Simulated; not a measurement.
All numbers below come from DFT PBE, scalar-relativistic, plane waves, PAW, and for the lanthanide a 4f-in-core norm-conserving potential. Settings: cutoff 690 eV, Γ-centred meshes spaced at most about 0.3 Å⁻¹, and about 0.25 Å⁻¹ or finer for metals (2π included), Gaussian smearing. No spin polarisation in the final relaxations.

All energies are static (0 K, no zero-point motion).

Two forms of TbO were relaxed alike.

A.

```
Tb O
1.0
     3.28619    0.00000    0.00000
    -1.64310    2.84593    0.00000
     0.00000    0.00000    3.12438
Tb O
1 1
Direct
  0.66667 0.33333 0.00000
  0.00000 0.00000 0.50000
```

B.

```
Tb O
1.0
     1.63556   -6.64764    0.00000
     1.63556    6.64764    0.00000
     0.00000    0.00000    3.25840
Tb O
2 2
Cartesian
  1.6356 4.7520 0.8146
  1.6356 -4.7520 2.4438
  1.6356 2.4066 0.8146
  1.6356 -2.4066 2.4438
```

Task: Which is lower in energy, and by how much?

Result: B is lower, by 234 meV/atom. A has the tungsten carbide type, space group P-6m2 (No. 187), 14.6 Å³/atom and no gap on its mesh; B has space group Cmcm (No. 63), 17.7 Å³/atom and no gap. Counting O atoms around Tb (those within 1.25 times the shortest such distance or 1.15 times the sum of covalent radii, 1.27 where that leaves under three), A has Tb 6 and B has Tb 5. The lower one is the more open, so pressure narrows the difference. In A, around Tb lie 6 O at 2.46 Å; around O lie 6 Tb at 2.46 Å. In B, Tb is surrounded by 5 O at 2.35–2.36 Å; O has 5 Tb at 2.35–2.36 Å. Both come from invented guesses. A third cell relaxed alike, in Fm-3m, lies 29 meV/atom below the lower of the two.

In P-6m2 an odd number of valence electrons (the lanthanide is held trivalent, its 4f shell in the core) allows no gap without spin; another valence of the lanthanide, a larger cell or a magnetic state could open one. A magnetic state wasn't ruled out in cells without spin, among them P-6m2. Cells relaxed within their symmetry can be saddle points.

The lanthanide is trivalent by construction, without f bands, f moments or other valences.

Run times: 3 of the runs behind this (PBE cell relaxation; inputs of 2 to 4 atoms) took 53 s to 10 min of wall time each, on one thread of Arm Neoverse V1. Launch command: `dft run input.yaml --threads 1 --pin off --max-ram 2560MiB --backend cpu --events-out ev --progress --plain --runs-dir out`. The hosts were shared with other jobs. The program was a development build.
